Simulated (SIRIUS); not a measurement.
Write the native input for SIRIUS 7.12.0 that does the following.

```yaml
Task: single point
Functional: PBE
Potentials_or_basis: PseudoDojo 0.4.1 PBE standard (scalar relativistic)
Cutoff: 725 eV
Density_cutoff: 2900 eV
k_mesh: 10 × 10 × 4
Occupations: fermi-dirac, width 0.05 eV
Spin: no spin polarisation
Libxc_names: "[\"XC_GGA_X_PBE\", \"XC_GGA_C_PBE\"]"
Energy_tol: 1e-08 Ha
Density_tol: 1e-06
Mixer: anderson
Mixing_beta: 0.7
Max_scf: 100
Radial_cutoff_for_the_potentials'_integrals: 6.5 bohr
```

Si3S:

```xyz
4
Lattice="2.9449 0.0000 0.0000 -1.4724 2.5503 0.0000 0.0000 0.0000 7.4586" Properties=species:S:1:pos:R:3 pbc="T T T"
Si    0.0000    0.0000    5.2126
Si    0.0000    0.0000    2.2459
Si    0.0000    1.7002    0.0000
S     0.0000    1.7002    3.7293
```

The cell was built by a generator and needn't be a form met in nature.

The input as run:

sirius.json

```json
{
  "control": {
    "processing_unit": "cpu",
    "verbosity": 2,
    "num_bands_to_print": 16,
    "print_forces": true,
    "print_stress": true
  },
  "parameters": {
    "electronic_structure_method": "pseudopotential",
    "xc_functionals": ["XC_GGA_X_PBE", "XC_GGA_C_PBE"],
    "gk_cutoff": 7.3,
    "pw_cutoff": 14.6,
    "ngridk": [10, 10, 4],
    "shiftk": [0, 0, 0],
    "smearing": "fermi_dirac",
    "smearing_width": 0.0018374661,
    "num_bands": 16,
    "num_mag_dims": 0,
    "num_dft_iter": 100,
    "energy_tol": 1e-08,
    "density_tol": 1e-06
  },
  "iterative_solver": {
    "type": "davidson",
    "min_tolerance": 1e-10
  },
  "mixer": {
    "type": "anderson",
    "beta": 0.7,
    "max_history": 8
  },
  "settings": {
    "tol_ne": 1e-10,
    "pseudo_grid_cutoff": 6.5
  },
  "unit_cell": {
    "lattice_vectors": [
      [5.564968160618, 0.0, 0.0],
      [-2.782484089758, 4.819403797923, 0.0],
      [0.0, 0.0, 14.094628408643]
    ],
    "atom_coordinate_units": "lattice",
    "atom_types": ["Si", "S"],
    "atom_files": {
      "Si": "Si.json",
      "S": "S.json"
    },
    "atoms": {
      "Si": [
        [0.0, 0.0, 0.69888026],
        [0.0, 0.0, 0.30111974],
        [0.33333333, 0.66666667, 0.0]
      ],
      "S": [
        [0.33333333, 0.66666667, 0.5]
      ]
    }
  }
}
```

Potentials or basis: PseudoDojo 0.4.1 PBE standard (scalar relativistic).

Command:

```bash
$ upf_to_json Si.upf
$ upf_to_json S.upf
$ OMP_NUM_THREADS=1 sirius.scf --input=sirius.json --output=out.json --task=0
```

It gave:

- Pressure: 18.9 GPa
- Largest force: 4.228 eV/Å
- Band gap on the k mesh: none (metal or under the smearing width)

Caveat: so large a pressure means that the cell lies far from this level's equilibrium, or that cutoff or potentials fall short; forces of over 1 eV/Å show positions far from the minimum, so gaps and moduli don't describe the material at rest.

Wall time 24 s on 1 thread of AMD EPYC 9R45 96-Core Processor (Zen 5), on a shared host, peak memory 0.35 GiB.
